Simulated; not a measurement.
From the elastic tensor of TaGa3 to moduli and sound speeds

The calculation used an electronic-structure code, DFT PBE, scalar-relativistic, plane waves, PAW. Cutoff 420 eV, 14×14×14 k-points (Γ-centred), Gaussian smearing of 0.10 eV. No spin polarisation.

Space group I4/mmm (No. 139), tetragonal, a = 3.829 Å, c = 8.753 Å. Around Ta lie 4 Ga at 2.71 Å and 8 Ga at 2.91 Å; around Ga on a site of symmetry -4m2 lie 4 Ga at 2.71 Å, 4 Ga at 2.91 Å and 4 Ta at 2.91 Å; Ga on a site of symmetry 4/mmm has 4 Ta at 2.71 Å and 8 Ga at 2.91 Å.

The cell has the TiAl3 (D0_22) type, in a space group that the part of the Crystallography Open Database at hand lists for this formula; it was reached from a generator's guess. In a metal, frequencies and elastic constants depend on the k mesh and the smearing, soft modes and shear constants most. Spin–orbit coupling is left out, which matters for heavy elements.

Relaxed-ion constants (GPa, on the Cartesian axes of the calculation):
C11 = 225.1, C12 = 98.3, C13 = 60.8, C22 = 225.1, C23 = 60.8, C33 = 237.7, C44 = 65.5, C55 = 65.5, C66 = 107.5 GPa; the others vanish.

Density 10.095 g/cm³; 4 atoms in 64.17 Å³.

```
Bulk modulus, Voigt / Reuss / Hill          : 125.3 / 125.0 / 125.2 GPa
Shear modulus, Voigt / Reuss / Hill         : 78.9 / 75.3 / 77.1 GPa
Young's modulus                             : 192 GPa
Poisson ratio                               : 0.245
Pugh ratio B/G                              : 1.62 (under 1.75, the rule of thumb for brittle)
Universal anisotropy index                  : 0.24
Longitudinal and transverse sound speeds    : 4752 and 2763 m/s
Debye temperature from the mean sound speed : 362 K
```

Cost: the PBE elastic-constant run behind this (4 atoms in its input) took 19 min of wall time on one thread of Arm Neoverse V2, with a peak memory of 1.4 GiB. Launch command: `dft run input.yaml --threads 1 --pin off --max-ram 2560MiB --backend cpu --events-out ev --progress --plain --runs-dir out`. The host was shared with other jobs. The program was a development build.
